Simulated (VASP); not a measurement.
Write the native input for VASP 6.6.1 that does the following.

| Item | Value |
| --- | --- |
| Task | work function |
| Functional | r2SCAN |
| Dispersion | rVV10 |
| Potentials or basis | VASP PAW PBE potentials, release 64 (Li_sv, O) |
| Cutoff | 520 eV |
| k mesh | 11 × 11 × 1 |
| Occupations | gaussian, width 0.03 eV |
| Spin | no spin polarisation |
| Dipole correction | yes |
| Further INCAR settings | ALGO = Normal; EDIFF = 1e-06 |

The structure of Li2O lies in POSCAR:

```
Li2O                                    
1.0
    3.2241523700      0.0000000000      0.0000000000
   -1.6120761900      2.7921978500      0.0000000000
    0.0000000000      0.0000000000     25.8462420900
  Li              O             
    10     5
Direct
     0.0000000000000000    0.0000000000000000    0.2706204959503841
     0.3333330000000032    0.6666669999999968    0.3209681228843628
     0.6666669999999968    0.3333330000000032    0.3723028292952558
     0.0000000000000000    0.0000000000000000    0.4233576045390702
     0.3333330000000032    0.6666669999999968    0.4743412426728658
     0.6666669999999968    0.3333330000000032    0.5256587573271342
     0.0000000000000000    0.0000000000000000    0.5766423954609298
     0.3333330000000032    0.6666669999999968    0.6276971707047438
     0.6666669999999968    0.3333330000000032    0.6790318771156373
     0.0000000000000000    0.0000000000000000    0.7293795040496160
     0.6666669999999968    0.3333330000000032    0.2951654023662235
     0.3333330000000032    0.6666669999999968    0.3977937556409131
     0.0000000000000000    0.0000000000000000    0.4999980799999975
     0.6666669999999968    0.3333330000000032    0.6022024143590898
     0.3333330000000032    0.6666669999999968    0.7048345976337769
```

The cell was built by a generator and needn't be a form met in nature.

One way to write it, as run:

INCAR

```
SYSTEM = Li2O
  PREC = Accurate
  ENCUT = 520
  EDIFF = 1E-6
  ISMEAR = 0
  SIGMA = 0.03
  LREAL = .FALSE.
  LASPH = .TRUE.
  NELM = 100
  ALGO = Normal
  ISIF = 2
  LWAVE = .FALSE.
  LCHARG = .TRUE.
  LDIPOL = .TRUE.
  IDIPOL = 3
  DIPOL = 0.5 0.5 0.500
  METAGGA = R2SCAN
  LMIXTAU = .TRUE.
  LUSE_VDW = .TRUE.
  IVDW_NL = 2
  BPARAM = 11.95
  CPARAM = 0.0093
  LVHAR = .TRUE.
  LVACPOTAV = .TRUE.
  KPAR = 4
```

KPOINTS

```
Automatic mesh
0
G
  11 11 1
  0 0 0
```

Potentials or basis: VASP PAW PBE potentials, release 64 (Li_sv, O).

Command:

```console
$ cat potpaw_PBE.64/Li_sv/POTCAR potpaw_PBE.64/O/POTCAR > POTCAR
$ mpirun -np 4 vasp_std > vasp.out
```

Results of the run:

- Largest force: 0.009 eV/Å
- Band gap on the k mesh: 3.32 eV, direct
- Ionisation potential of the upper face: 4.10 eV

Caveat: the PAW data sets were made with another functional, which shifts forces and pressure a little.

It took 16 min on 4 MPI ranks on AMD EPYC 9R45 (Zen 5), on a shared host, peak memory 0.78 GiB a rank.
